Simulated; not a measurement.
Theory: DFT PBE, scalar-relativistic, plane waves, PAW. Settings: cutoff 420 eV, Γ-centred meshes spaced at most about 0.3 Å⁻¹, and about 0.25 Å⁻¹ or finer for metals (2π included), Gaussian smearing. No spin polarisation.

All energies are static (0 K, no zero-point motion).

Two forms of Mg2Cd3S2 were relaxed alike.

A.

```yaml
crystal:
  lattice:
    - [3.64902, 0.00000, 0.00000]
    - [-1.82451, 3.16014, 0.00000]
    - [0.00000, 0.00000, 13.15272]
  atoms:
    - { symbol: Mg, position: [0.33333, 0.66667, 0.11131] }
    - { symbol: Mg, position: [0.00000, 0.00000, 0.34373] }
    - { symbol: Cd, position: [0.33333, 0.66667, 0.86318] }
    - { symbol: Cd, position: [0.33333, 0.66667, 0.52090] }
    - { symbol: Cd, position: [0.66667, 0.33333, 0.69412] }
    - { symbol: S, position: [0.66667, 0.33333, 0.23665] }
    - { symbol: S, position: [0.00000, 0.00000, 0.00411] }
```

B.

```yaml
crystal:
  lattice:
    - [4.21276, 0.00000, 0.00000]
    - [-2.10638, 3.64836, 0.00000]
    - [0.00000, 0.00000, 12.43230]
  atoms:
    - { symbol: Mg, position: [0.66667, 0.33333, 0.40658] }
    - { symbol: Mg, position: [0.33333, 0.66667, 0.59342] }
    - { symbol: Cd, position: [0.66667, 0.33333, 0.86997] }
    - { symbol: Cd, position: [0.33333, 0.66667, 0.13003] }
    - { symbol: Cd, position: [0.00000, 0.00000, 0.00000] }
    - { symbol: S, position: [0.33333, 0.66667, 0.38286] }
    - { symbol: S, position: [0.66667, 0.33333, 0.61714] }
```

Question: Which would you expect to be lower, and how large is the difference?

Answer: A is lower, by 24 meV/atom. A has space group P3m1 (No. 156), 21.7 Å³/atom and no gap on its mesh; B has space group P-3m1 (No. 164), 27.3 Å³/atom and no gap. Counting Cd or Mg atoms around S (for each partner element, those within 1.25 times its shortest distance or 1.15 times the sum of covalent radii, where it is the nearest in units of that sum or under 1.3; a plus sign parts groups by distance over the sum of covalent radii), A has S 6 and B has S 4+1. The denser one is the lower, and pressure would at first widen the difference. Both come from invented guesses. The lowest form computed isn't among them: it has space group I4/mmm (No. 139), 25.3 Å³/atom and lies 16 meV/atom below the best shown.

For metals, differences of a few meV/atom aren't resolved. Cells relaxed within their symmetry can be saddle points. Some types were kept out of the candidates beforehand, so the set may lack a known form.
